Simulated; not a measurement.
Cu Kα1 powder pattern (kinematic, no thermal factors).
```
2θ (°)  relative intensity
 17.83                  80
 26.88                   4
 32.20                  51
 33.47                  58
 36.11                  13
 37.04                 100
 42.43                  61
 45.59                   5
 49.15                  48
 55.41                   9
 56.91                  15
 57.41                  24
 58.22                  19
 60.62                  19
 64.49                   3
 65.55                  14
 65.70                   2
 67.36                   6
 68.11                   8
 69.72                  11
 70.31                  16
 73.93                  12
 75.06                   6
 76.20                   8
 76.62                   2
 78.89                  12
 83.89                  16
 85.14                   5
 85.55                   9
```

The pattern is computed from a structure relaxed with DFT PBE+D3(BJ), scalar-relativistic, plane waves, PAW. No spin polarisation. Its elements are Al, N, S, Ta.

Give the structure.

TaAlS$_{2}$N.
Space group P-6m2 (No. 187). a = 3.208 Å, b = 3.208 Å, c = 9.941 Å, α = 90.00°, β = 90.00°, γ = 120.00°
```tsv
atom	site	symmetry	x	y	z
Ta	1b	-6m2	0.0000	0.0000	0.5000
Al	1a	-6m2	0.0000	0.0000	0.0000
S	2i	3m.	0.6667	0.3333	0.6610
N	1e	-6m2	0.6667	0.3333	0.0000
```

A pattern alone doesn't exclude other cells with like lines; this is the one computed.

The structure comes from a generated guess; another structure or a mixture of phases may lie lower.

Wall time of the runs with 5 atoms in the input, where recorded: PBE+D3(BJ) cell relaxation, 1.9 min; PBE+D3(BJ) single point, 3.3 min. They ran on one thread of Intel Xeon at 2.5 GHz (Skylake/Cascade Lake). Launch command: `dft run input.yaml --threads 1 --pin off --max-ram 2560MiB --backend cpu --events-out ev --progress --plain --runs-dir out`. The times give a sense of scale, and aren't a controlled comparison. The hosts were shared, so the times are rough. The program was a development build.
